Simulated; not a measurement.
A set of 12 reactions (hydrogen abstraction), with CCSD(T)/CBS values in kJ/mol:

```tsv
reaction	ΔE
`O[Si](O)(O)O` + Cl• → `[O][Si](O)(O)O`• + HCl	95.5
`CO[SiH2][SiH3]` + `[CH3]`• → `CO[SiH][SiH3]`• + CH₄	-76.1
`F[SiH]([SiH3])Cl` + `F[C](F)F`• → `F[Si]([SiH3])Cl`• + `FC(F)F`	-78.2
`FC(F)F` + `[CH3]`• → `F[C](F)F`• + CH₄	6.6
`CI` + F• → `[CH2]I`• + H–F	-138.7
`CCC(C)C` + H• → `CC[C](C)C`• + H₂	-20.9
`C[SiH](Cl)Cl` + `[OH]`• → `[CH2][SiH](Cl)Cl`• + H₂O	-69.5
`CO[SiH2][SiH3]` + `[OH]`• → `CO[SiH][SiH3]`• + H₂O	-133.3
`CCO` + Cl• → `CC[O]`• + HCl	27.5
`C[SiH](Cl)Cl` + H• → `[CH2][SiH](Cl)Cl`• + H₂	-0.5
`O[Si](F)(Cl)Cl` + `[SiH3]`• → `[O][Si](F)(Cl)Cl`• + SiH₄	144.5
`O[Si](O)(O)O` + `F[C](F)F`• → `[O][Si](O)(O)O`• + `FC(F)F`	67.2
```

Program: an electronic-structure code. Geometries: PBE0-D4/def2-TZVP. ΔE: electronic, gas phase. CCSD(T)/CBS is the MP2 limit (def2-TZVPP, def2-QZVPP) plus CCSD(T) − MP2 in def2-TZVPP, frozen cores. This one scheme is used for every species, atoms too. DFT in def2-TZVPP. No spin–orbit coupling; open shells (•) take unrestricted orbitals. Spin–orbit coupling would lower the free atoms: a little for Cl, F. Elements past krypton have def2 core potentials. Bonds to I are less sure, by a few kJ/mol each and by 10 to 20 or more in all where they break to atoms, as the def2 sets lack core-valence functions. Each species was taken in one conformer, which may not be the lowest.

Task: Give the mean, mean absolute and largest difference (level minus CCSD(T)/CBS, kJ/mol) for: PBE-D4, r2SCAN0-D4, CAM-B3LYP-D4, B2PLYP, r2SCAN, r2SCANh, CAM-B3LYP, HF/def2-SVP, MP2/def2-TZVPP, CCSD/def2-TZVPP, CCSD(T)/def2-TZVPP, HF/def2-QZVPP, MP2/def2-QZVPP, CCSD/CBS(def2). (An estimate is asked.)

Result: The calculation gave: 
```json
{"level": "PBE-D4", "mean": "-12.6", "mean absolute": "13.9", "largest": "-27.7"}
{"level": "r2SCAN0-D4", "mean": "-4.0", "mean absolute": "11.4", "largest": "-23.9"}
{"level": "CAM-B3LYP-D4", "mean": "-3.2", "mean absolute": "7.1", "largest": "-12.3"}
{"level": "B2PLYP", "mean": "-2.0", "mean absolute": "5.2", "largest": "-8.7"}
{"level": "r2SCAN", "mean": "-9.6", "mean absolute": "10.8", "largest": "-29.9"}
{"level": "r2SCANh", "mean": "-7.2", "mean absolute": "10.3", "largest": "-27.2"}
{"level": "CAM-B3LYP", "mean": "-3.9", "mean absolute": "7.3", "largest": "-13.4"}
{"level": "HF/def2-SVP", "mean": "14.2", "mean absolute": "40.0", "largest": "103.3"}
{"level": "MP2/def2-TZVPP", "mean": "7.4", "mean absolute": "12.9", "largest": "24.3"}
{"level": "CCSD/def2-TZVPP", "mean": "2.1", "mean absolute": "7.0", "largest": "16.4"}
{"level": "CCSD(T)/def2-TZVPP", "mean": "1.5", "mean absolute": "3.8", "largest": "10.5"}
{"level": "HF/def2-QZVPP", "mean": "8.8", "mean absolute": "37.9", "largest": "85.9"}
{"level": "MP2/def2-QZVPP", "mean": "6.4", "mean absolute": "15.1", "largest": "28.1"}
{"level": "CCSD/CBS(def2)", "mean": "0.5", "mean absolute": "3.4", "largest": "7.2"}
```

The largest T1 diagnostic in the set is 0.018, for `CC[O]`• (customary mark 0.045).

CCSD(T)/CBS is a level of theory with its own doubt, and the functionals carry their triple-zeta basis error, so these figures describe this set and don't rank the functionals.

Wall times of runs on species here (2 to 17 atoms): CCSD(T)/def2-SVP single point (27 runs), 0.1 to 23 s each on 2 to 4 threads, plus one NVIDIA H100 GPU for 2 of the runs; PBE0-D4/def2-TZVPP single point (27 runs), 0.05 to 21 s each on 2 to 4 threads, plus one NVIDIA H100 GPU for 2 of the runs; B3LYP-D4/def2-TZVPP single point (27 runs), 0.1 to 16 s each on 2 to 4 threads, plus one NVIDIA H100 GPU for 2 of the runs; CCSD(T)/def2-QZVPP single point (12 runs), 0.15 to 63 s each on 2 to 4 threads, plus one NVIDIA H100 GPU for one of the runs; MP2/def2-QZVPP single point (15 runs), 4 to 39 s each on 2 to 4 threads, plus one NVIDIA H100 GPU for 3 of the runs; PBE0-D4/def2-TZVP vibrational analysis (26 runs), 0.15 s to 4.1 min each on 2 to 4 threads, plus one NVIDIA H100 GPU for 2 of the runs. They ran on various AMD EPYC, Arm Neoverse and Intel Xeon processors (where recorded). Some hosts and some GPUs were shared with other jobs. The program was a development build.
